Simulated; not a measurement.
## LuAsO4 in the zircon structure

Method: r²SCAN, scalar-relativistic; no spin polarisation; PAW, 500 eV, Γ-centred 4×4×4 mesh, 0.05 eV Gaussian smearing. The datasets are the program's generated set soft_2.

```
As Lu O
1.0
    -3.47871    3.47871    3.11690
     3.47871   -3.47871    3.11690
     3.47871    3.47871   -3.11690
As Lu O
2 2 8
Direct
  0.50000 0.50000 0.00000
  0.25000 0.75000 0.50000
  0.75000 0.25000 0.50000
  0.00000 0.00000 0.00000
  0.13961 0.32260 0.81701
  0.61039 0.92740 0.68299
  0.24441 0.92740 0.31701
  0.50559 0.32260 0.18299
  0.67740 0.86039 0.18299
  0.07260 0.75559 0.68299
  0.07260 0.38961 0.31701
  0.67740 0.49441 0.81701
```

The start was a prototype's sites filled with these elements; the Crystallography Open Database holds the compound in this structure.

The cell has space group I4_1/amd (read at 0.01 Å). In it the stress is 0.01, 0.01, 0.01, 0.00, 0.00, 0.00 GPa and the largest force component 0.000 eV/Å. Each change below starts from this cell, without further relaxation. Stress is in GPa, positive in compression, in the order xx, yy, zz, yz, xz, xy; energies are counted from the cell above.

Question: What happens when atom 4 (Lu) is moved by 0.12 Å along z?

Answer: The energy changes by 103.3 meV per cell, and the force on it along the shift is -1.740 eV/Å (−F/u = 14.50 eV/Å²). Stress: 0.10, 0.33, 0.71, 0.00, 0.00, 0.00. The gap on the mesh goes from 4.72 eV to 4.64 eV.
```tsv
atom	Fx (eV/Å)	Fy	Fz
As1	0.000	0.000	1.385
As2	0.000	0.000	0.335
Lu3	0.000	0.000	-0.179
Lu4	0.000	0.000	-1.740
O5	0.000	-0.078	0.064
O6	0.000	0.077	0.067
O7	0.000	-0.077	0.067
O8	0.000	0.078	0.064
O9	-0.004	0.000	-0.088
O10	-0.081	0.000	0.056
O11	0.081	0.000	0.056
O12	0.004	0.000	-0.088
```
In a harmonic crystal the energy would rise by −½F·u = ½ × 14.50 × 0.12² eV = 104.4 meV, which matches.

Question: What stress follows from an engineering strain of 3 % in yz, atoms carried along?

Answer: 0.03, 0.31, 0.21, -4.15, 0.00, 0.00 GPa; the energy changes by 58.7 meV per cell. The gap on the mesh goes from 4.72 eV to 4.66 eV.
```
atom  Fx (eV/Å)      Fy      Fz
 As1      0.000  -0.930   0.082
 As2      0.000   0.930  -0.082
 Lu3      0.000   0.072   0.014
 Lu4      0.000  -0.072  -0.014
  O5      0.000   0.414   0.423
  O6      0.000  -0.414  -0.423
  O7      0.000  -0.504   0.487
  O8      0.000   0.504  -0.487
  O9      0.003  -0.036   0.001
 O10      0.003   0.036  -0.001
 O11     -0.003   0.036  -0.001
 O12     -0.003  -0.036   0.001
```
The change of the stress over the strain gives a clamped-atom stiffness of about 138 GPa for this component.
In a harmonic crystal the energy would rise by V(½Cε² − σ₀ε), with σ₀ the stress of the unstrained cell, = 58.7 meV, which matches.

Question: All atoms and the cell are disturbed at random:
```xyz
12
Lattice="-3.4723 3.4672 3.1358 3.5149 -3.4395 3.1524 3.5119 3.4790 -3.1049" Properties=species:S:1:pos:R:3 pbc="T T T"
As    0.0933    0.0936    3.0333
As    3.5749   -0.0481    1.5258
Lu   -0.0449    3.4252    1.5781
Lu    0.2121    0.0567   -0.0654
O     3.5585    2.1870   -0.9675
O     3.6054    1.2847    2.7078
O     3.5723   -1.3042    2.8704
O    -0.1203    1.3980    2.1811
O     1.3088   -0.0189    4.3160
O     4.4503    0.0229    0.4126
O     2.2064    0.0207    0.4024
O     2.3642    3.5236    1.0829
```
Give the energy change, the stress and the forces.

Answer: 4505.3 meV per cell; stress 15.76, 4.50, 13.96, -3.24, -15.45, -0.33 GPa. The gap on the mesh goes from 4.72 eV to 3.47 eV.
```
atom  Fx (eV/Å)      Fy       Fz
 As1     -0.648  -4.205    6.399
 As2    -12.799   0.605   16.493
 Lu3      1.030   1.837   -1.361
 Lu4     -2.222  -1.865   -0.610
  O5      0.258   0.351   -1.872
  O6     -0.436  -1.723   -1.073
  O7     -0.147   2.248   -2.793
  O8      0.421   1.906   -3.201
  O9      0.364   0.719   -1.828
 O10     15.125   0.233  -13.051
 O11     -0.163  -0.192    2.117
 O12     -0.784   0.086    0.781
```

Semilocal functionals underestimate band gaps, commonly by a third or more. Spin–orbit coupling, which matters for such heavy elements, is left out.

Timing: 4 timed runs behind this (r2SCAN single point; inputs of 12 atoms) took 11 to 24 s of wall time each, on 4 threads of Intel Xeon Platinum 8488C (Sapphire Rapids). Launch command: `dft run input.yaml --threads 4 --pin off --max-ram 8192MiB --backend cpu --events-out ev --progress --plain --runs-dir out`. The hosts were shared, and the program was a development build.
